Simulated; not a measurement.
## A S vacancy in rocksalt MgS, 63 atoms, charge 0

All numbers come from an electronic-structure code (PAW, plane waves, no spin–orbit coupling) at the single k point (¼, ¼, ¼) without its symmetry partners. The atoms were relaxed with PBEsol in a fixed cell; other functionals are single points on those atoms unless said otherwise. The valence top and gap of the host come from its small cell on a dense mesh, with the band extrema sought between the mesh points, lined up by the mean potential, PBEsol gap 2.73 eV, HSE06 gap 3.83 eV.

Cell: a = 10.364 Å, b = 10.364 Å, c = 10.364 Å, α = 90.00°, β = 90.00°, γ = 90.00°.

Nearest atoms after relaxation, from the placed atom (for vacancies from the middle of the vacant sites): Mg at 2.49 Å, Mg at 2.50 Å, Mg at 2.51 Å, Mg at 2.52 Å, Mg at 2.53 Å, Mg at 2.54 Å.

Chemical potentials μ are those of reference phases of the elements at zero temperature by the same functional (the usual solids, diamond for C, grey Sn, and the molecules H2, N2, O2, F2, Cl2, Br2 and S8).

| functional | E(defect) − E(host) − Σ nμ + q·E_VBM (eV) | monopole (eV) | alignment (eV) | formation energy at E_F = VBM (eV) | moment (μB) | wall time, shared host |
| --- | --- | --- | --- | --- | --- | --- |
| PBEsol | 4.26 | 0.00 | 0.00 | 4.26 | 0 (no spin) | 4.1 s on NVIDIA GB200 (relaxation) |
| HSE06 | 4.51 | 0.00 | 0.00 | 4.51 | 0 (no spin) | 12 s on NVIDIA GB200 |

HSE06 one-electron levels near the gap (the ten most localised at most), from the host's valence top:

```tsv
level (eV)	spin	filling	atoms sharing it	element of the atom with most weight
-0.22	both	2.00	33.4	spread
-0.22	both	2.00	33.4	spread
1.81	both	2.00	13.5	Mg
```

All elements are taken at their own reference at once; growth conditions shift these energies, within the limits that competing phases set.

One k point and a cell of this size can leave errors of several tenths of an eV in such numbers.
